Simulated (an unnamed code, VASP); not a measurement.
# PdS (linear Pd-S chain): VASP beside the unnamed code, part 2 of 2

One calculation is typed for both programs; each brings its own data sets. How far apart do they land? The structure shown is the end of the unnamed-code relaxation below.

VASP 6.6.1 and the unnamed code.

So far: The starting structure; the unnamed code: relaxation, PBE.

**3. VASP: single point, PBE**

Level of this step: VASP Kohn-Sham DFT of a periodic cell, PBE, VASP PAW PBE potentials, recommended, spin-polarised from a ferromagnetic start; plane waves and PAW (Pd, S) (VASP).

The same cell, functional, mesh and smearing now go to VASP, with its own data sets.

Lines of VASP's logs that name or quote its potential files are left out.

INCAR reads:

```
SYSTEM = PdS
PREC = Accurate ; ENCUT = 520
EDIFF = 1E-6 ; ISMEAR = -1
SIGMA = 0.05 ; LREAL = .False.
LASPH = .True. ; NELM = 150
ALGO = Normal ; ISIF = 2
LWAVE = .False. ; LCHARG = .True.
ISPIN = 2 ; MAGMOM = 0.6 0
LORBIT = 11 ; LMAXMIX = 4
GGA = PE ; LELF = .True.
LVHAR = .True. ; NBANDS = 19
```

POSCAR reads:

```
PdS
1.0
    7.5000000000      0.0000000000      0.0000000000
    0.0000000000      7.5000000000      0.0000000000
    0.0000000000      0.0000000000      4.2887640166
Pd S
1 1
Direct
    0.5000000000      0.5000000000      0.0000000000
    0.5000000000      0.5000000000      0.5000000000
```

KPOINTS reads:

```
Automatic mesh
0
Gamma
  1 1 17
  0 0 0
```

Potentials, in the order of the species: Pd and S (PBE family, release 64).

Command:

```console
> mpirun -np 1 vasp_std > vasp.out
```

Numbers of over 12 decimals in the logs are rounded to 6 here.

The program printed:

```text
[banner, memory and clock lines left out]
POSCAR found type information on POSCAR PdS
 POSCAR found :  2 types and       2 ions
 LDA part: xc-table for (Slater+PW92), standard interpolation
 POSCAR, INCAR and KPOINTS ok, starting setup
 FFT: planning ... GRIDC
 FFT: planning ... GRID_SOFT
 FFT: planning ... GRID
 WAVECAR not read
 entering main loop
N       E                     dE             d eps       ncg     rms          rms(c)
DAV:   1     0.948040904068E+02    0.94804E+02   -0.48198E+03   684   0.573E+02
DAV:   2     0.780719737507E+00   -0.94023E+02   -0.81518E+02   868   0.121E+02
DAV:   3    -0.826020816785E+01   -0.90409E+01   -0.88211E+01   776   0.404E+01
DAV:   4    -0.840887877302E+01   -0.14867E+00   -0.14856E+00   875   0.601E+00
DAV:   5    -0.841201558780E+01   -0.31368E-02   -0.31367E-02   854   0.891E-01    0.116E+01
DAV:   6    -0.813214908445E+01    0.27987E+00   -0.41963E+00   704   0.127E+01    0.743E+00
DAV:   7    -0.794617527250E+01    0.18597E+00   -0.15809E+00   740   0.789E+00    0.438E+00
DAV:   8    -0.792971312570E+01    0.16462E-01   -0.13992E-01   713   0.260E+00    0.471E-01
DAV:   9    -0.794419830018E+01   -0.14485E-01   -0.18594E-02   721   0.681E-01    0.242E-01
DAV:  10    -0.794473926339E+01   -0.54096E-03   -0.13531E-03   698   0.189E-01    0.145E-01
DAV:  11    -0.794452732638E+01    0.21194E-03   -0.16166E-04   707   0.685E-02    0.707E-02
DAV:  12    -0.794480758140E+01   -0.28026E-03   -0.91478E-05   704   0.516E-02    0.340E-02
DAV:  13    -0.794492584721E+01   -0.11827E-03   -0.30988E-05   698   0.249E-02    0.196E-02
DAV:  14    -0.794508200584E+01   -0.15616E-03   -0.31705E-05   719   0.324E-02    0.891E-03
DAV:  15    -0.794514014071E+01   -0.58135E-04   -0.10004E-05   702   0.189E-02    0.614E-03
DAV:  16    -0.794517198219E+01   -0.31841E-04   -0.88597E-06   684   0.170E-02    0.325E-03
DAV:  17    -0.794518066948E+01   -0.86873E-05   -0.47422E-06   684   0.111E-02    0.100E-03
DAV:  18    -0.794518074437E+01   -0.74888E-07   -0.70912E-07   651   0.401E-03
   1 F= -.79451807E+01 E0= -.79352699E+01  d E =-.198216E-01  mag=     0.0000
```

Hardware: 1 MPI rank of an x86-64 processor (model not recorded), shared host.

OUTCAR, selected parts (step 3):

```text
 ion  position               nearest neighbor table
   1  0.500  0.500  0.000-   2 2.14   2 2.14
   2  0.500  0.500  0.500-   1 2.14   1 2.14

The overall configuration has the point symmetry D_4h.

----------------------------------------------------------------------------------------

  volume of cell :     241.2430

  direct lattice vectors                    reciprocal lattice vectors
     7.500000000  0.000000000  0.000000000     0.133333333  0.000000000  0.000000000
     0.000000000  7.500000000  0.000000000     0.000000000  0.133333333  0.000000000
     0.000000000  0.000000000  4.288764017     0.000000000  0.000000000  0.233167411

 Following reciprocal coordinates:
            Coordinates               Weight
  0.000000  0.000000  0.000000      1.000000
  0.000000  0.000000  0.058824      2.000000
  0.000000  0.000000  0.117647      2.000000
  0.000000  0.000000  0.176471      2.000000
  0.000000  0.000000  0.235294      2.000000
  0.000000  0.000000  0.294118      2.000000
  0.000000  0.000000  0.352941      2.000000
  0.000000  0.000000  0.411765      2.000000
  0.000000  0.000000  0.470588      2.000000
   k-points           NKPTS =      9   k-points in BZ     NKDIM =      9   number of bands    NBANDS=     19
   number of dos      NEDOS =    301   number of ions     NIONS =      2
   total plane-waves  NPLWV = 100352
   dimension x,y,z NGX =    56 NGY =   56 NGZ =   32
   dimension x,y,z NGXF=   112 NGYF=  112 NGZF=   64
   ions per type =               1   1
[...]
band No.  band energies     occupation
      1     -16.0537      1.00000
      2     -10.6043      1.00000
      3      -7.9943      1.00000
      4      -7.9943      1.00000
      5      -5.4591      1.00000
      6      -5.4575      1.00000
      7      -4.3075      0.70106
      8      -3.2105      0.00000
      9      -3.2105      0.00000
     10       1.2589      0.00000
     11       1.2589      0.00000
     12       2.1824      0.00000
     13       2.8896      0.00000
     14       3.9273      0.00000
     15       4.6770      0.00000
     16       5.0014      0.00000
     17       5.2263      0.00000
     18       5.2263      0.00000
     19       5.8426      0.00000
 Fermi energy:        -4.2649116976

 spin component 2

 k-point     1 :       0.0000    0.0000    0.0000
  band No.  band energies     occupation
      1     -16.9933      1.00000
      2      -6.6081      1.00000
      3      -6.6081      1.00000
      4      -6.3874      1.00000
      5      -5.9720      1.00000
      6      -5.9273      1.00000
      7      -5.9273      1.00000
      8      -5.4933      1.00000
      9      -5.4908      1.00000
     10      -0.5151      0.00000
     11       1.7589      0.00000
     12       2.4164      0.00000
     13       2.4394      0.00000
     14       2.4394      0.00000
     15       4.0342      0.00000
     16       4.8254      0.00000
     17       5.0842      0.00000
     18       5.0842      0.00000
     19       7.4177      0.00000

 k-point     2 :       0.0000    0.0000    0.0588
  band No.  band energies     occupation
      1     -16.9680      1.00000
      2      -6.8582      1.00000
      3      -6.7610      1.00000
      4      -6.7610      1.00000
      5      -5.7411      1.00000
      6      -5.7411      1.00000
      7      -5.5975      1.00000
      8      -5.4921      1.00000
      9      -5.4897      1.00000
     10      -0.3934      0.00000
     11       1.8128      0.00000
     12       2.4355      0.00000
     13       2.4355      0.00000
     14       2.4419      0.00000
     15       4.0544      0.00000
     16       4.8341      0.00000
     17       5.0608      0.00000
     18       5.0608      0.00000
     19       7.2526      0.00000

 k-point     3 :       0.0000    0.0000    0.1176
  band No.  band energies     occupation
      1     -16.8937      1.00000
      2      -7.5391      1.00000
      3      -7.0292      1.00000
      4      -7.0292      1.00000
      5      -5.4888      1.00000
      6      -5.4864      1.00000
      7      -5.3747      1.00000
      8      -5.3747      1.00000
      9      -5.1871      1.00000
     10      -0.0613      0.00000
     11       1.9871      0.00000
     12       2.4147      0.00000
     13       2.4147      0.00000
     14       2.5181      0.00000
     15       4.1147      0.00000
     16       4.8495      0.00000
     17       4.9861      0.00000
     18       4.9861      0.00000
     19       6.6633      0.00000

 k-point     4 :       0.0000    0.0000    0.1765
  band No.  band energies     occupation
      1     -16.7753      1.00000
      2      -8.2407      1.00000
      3      -7.2907      1.00000
      4      -7.2907      1.00000
      5      -5.4838      1.00000
      6      -5.4815      1.00000
      7      -4.9552      1.00000
      8      -4.9552      1.00000
      9      -4.8809      1.00000
     10       0.3879      0.00000
     11       2.3175      0.00000
     12       2.3506      0.00000
     13       2.3506      0.00000
     14       2.6449      0.00000
     15       4.2137      0.00000
     16       4.8258      0.00000
     17       4.8690      0.00000
     18       4.8690      0.00000
     19       6.1662      0.00000

 k-point     5 :       0.0000    0.0000    0.2353
  band No.  band energies     occupation
      1     -16.6222      1.00000
      2      -8.9154      1.00000
      3      -7.5193      1.00000
      4      -7.5193      1.00000
      5      -5.4777      1.00000
      6      -5.4756      1.00000
      7      -4.6632      0.99965
      8      -4.5184      0.99376
      9      -4.5184      0.99376
     10       0.8393      0.00000
     11       2.2082      0.00000
     12       2.2082      0.00000
     13       2.8220      0.00000
     14       2.8305      0.00000
     15       4.3489      0.00000
     16       4.6731      0.00000
     17       4.7673      0.00000
     18       4.7673      0.00000
     19       5.9046      0.00000

 k-point     6 :       0.0000    0.0000    0.2941
  band No.  band energies     occupation
      1     -16.4490      1.00000
      2      -9.5255      1.00000
      3      -7.7069      1.00000
      4      -7.7069      1.00000
      5      -5.4714      1.00000
      6      -5.4695      1.00000
      7      -4.5107      0.99272
      8      -4.0890      0.02881
      9      -4.0890      0.02881
     10       1.2332      0.00000
     11       1.9743      0.00000
     12       1.9743      0.00000
     13       3.0482      0.00000
     14       3.4090      0.00000
     15       4.4612      0.00000
     16       4.5149      0.00000
     17       4.7558      0.00000
     18       4.7558      0.00000
     19       5.9228      0.00000

------------------------ aborting loop because EDIFF is reached ----------------------------------------

  FORCE on cell =-STRESS in cart. coord.  units (eV):
  Direction    XX          YY          ZZ          XY          YZ          ZX
  --------------------------------------------------------------------------------------
  augment    60.36636    60.36636    49.48551     0.00000     0.00000     0.00000
  -------------------------------------------------------------------------------------
  Total       -0.0398738     -0.0398738     -0.1768989      0.0000000      0.0000000     -0.0000000
  in kB       -0.2648156     -0.2648156     -1.1748460      0.0000000      0.0000000     -0.0000000
  external PRESSURE =      -0.5681591 kB  Pullay stress =       0.0000000 kB

 VOLUME and BASIS-vectors are now :
 -----------------------------------------------------------------------------
  energy-cutoff  :      520.00
  volume of cell :      241.24
      direct lattice vectors                 reciprocal lattice vectors
     7.500000000  0.000000000  0.000000000     0.133333333  0.000000000  0.000000000
     0.000000000  7.500000000  0.000000000     0.000000000  0.133333333  0.000000000
     0.000000000  0.000000000  4.288764017     0.000000000  0.000000000  0.233167411

 POSITION                                       TOTAL-FORCE (eV/Angst)
 -----------------------------------------------------------------------------------
      3.75000      3.75000      0.00000         0.000000      0.000000      0.000000
      3.75000      3.75000      2.14438         0.000000      0.000000      0.000000
 -----------------------------------------------------------------------------------
    total drift:                                0.000000      0.000000      0.000000

  FREE ENERGIE OF THE ION-ELECTRON SYSTEM (eV)
  ---------------------------------------------------
  free  energy   TOTEN  =        -7.9451807444 eV

  energy  without entropy=       -7.9253591345  energy(sigma->0) =       -7.93526994

 total charge
# of ion       s       p       d       tot
------------------------------------------
    1        0.540   0.454   8.483   9.477
    2        1.349   2.299   0.000   3.648
--------------------------------------------------
tot          1.889   2.753   8.483  13.125

 magnetization (x)
# of ion       s       p       d       tot
------------------------------------------
    1       -0.000  -0.000  -0.000  -0.000
    2        0.000   0.000   0.000   0.000
--------------------------------------------------
tot         -0.000   0.000  -0.000  -0.000

[... 3 further parts left out ...]
```

**4. Differences**

Known differences besides the potentials themselves: the data sets hold 24 valence electrons in the unnamed code (on its default PAW (the set named soft_2) files) and 16 in VASP; the cutoff is 420 eV in the unnamed code and 520 eV in VASP; the unnamed code's pressure holds a Pulay correction, VASP's none. Total energies have different zeros and are not compared.

The two programs side by side:

| quantity | unnamed code | VASP | difference |
| --- | --- | --- | --- |
| pressure (GPa) | -0.03 | -0.06 | +0.03 |

**5. Outcome**

```
difference in pressure (single point, PBE) : 0.030 GPa
```

The difference in pressure is 0.030 GPa (single point, PBE), within the 1 GPa picked in this series as the mark of a large difference. The data sets hold unlike numbers of valence electrons (24 in the unnamed code and 16 in VASP), so part of the differences may come from the potentials. 1 further pair of this series is not shown here. How closely two codes agree says nothing of how well the functional describes the real material.

[Lines on the potential files, build, host, timing and source positions are cut from VASP's logs without a mark.]

[Logs are printed without paths, hosts, clocks, repeated set-up lines and the standing remarks that a program may print on its own settings, such as how far it seeks lower states.]

[Hosts, paths, dates, database ids (printed as entryN), source tags and the programs' standing remarks are cut or masked in the printed files.]

[VASP runs that did not converge can be left out without a line of their own.]
